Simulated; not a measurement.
The elements of this relaxed trial crystal are hidden behind letters.

```
lattice vectors (Å)
  -2.3394    2.3394    4.6534
   2.3394   -2.3394    4.6534
   2.3394    2.3394   -4.6534
fractional positions
X 0.5000 0.5000 0.0000
Z 0.7500 0.2500 0.5000
Z 0.2500 0.7500 0.5000
Z 0.0000 0.0000 0.0000
Q 0.8997 0.3648 0.0000
Q 0.6352 0.6352 0.5349
Q 0.3648 0.8997 0.0000
Q 0.1003 0.1003 0.4651
```

Theory: DFT PBE, scalar-relativistic, plane waves, PAW. Plane waves to 420 eV, an 8×8×8 mesh through Γ for the 8-atom cell and 0.02 eV Gaussian smearing; no spin polarisation.

| Item | Value |
| --- | --- |
| Space group | I-42m (No. 121) |
| Conventional cell | a = 4.679 Å, c = 9.307 Å |
| Volume per atom | 12.73 Å³ |
| Density | 6.19 g/cm³ |
| Energy over the elements | −0.269 eV/atom |
| Gap on the 8×8×8 mesh of the 8-atom cell | 0.85 eV |

Energies are uncorrected and count from the elements' standard states at the same level.

Q: X is a p-block element of period 5, Z is a p-block element of period 4 and Q is a p-block element of period 2. Which elements are they?

A: X = In, Z = Ga, Q = N, so the formula is InGa3N4. Density times volume gives a mean mass of 6.19 × 12.73/1.6605 = 47.5 u per atom, and this set has 47.5 u. In has 4 N at 2.16 Å; Ga on a site of symmetry -4 is surrounded by 4 N at 1.99 Å; N is surrounded by 3 Ga at 1.97–1.99 Å and 1 In at 2.16 Å; 1 more site not described. Other sets within the hints have nearly the same mass, so mass alone doesn't settle it; this one was computed.

Kohn–Sham gaps at this level usually fall short of measured ones. A later test with randomly moved atoms came back to the same energy, though modes that don't fit the test's cell weren't probed.

Wall-clock times with 8 atoms in the input, where recorded: PBE single point, 3.5 s; PBE cell relaxation, 16 s. They ran on 4 threads of Arm Neoverse V2. Launch command: `dft run input.yaml --threads 4 --pin off --max-ram 8192MiB --backend cpu --events-out ev --progress --plain --runs-dir out`. Each time covers all that its run computed. The hosts were shared, so the times are rough. The program was a development build.
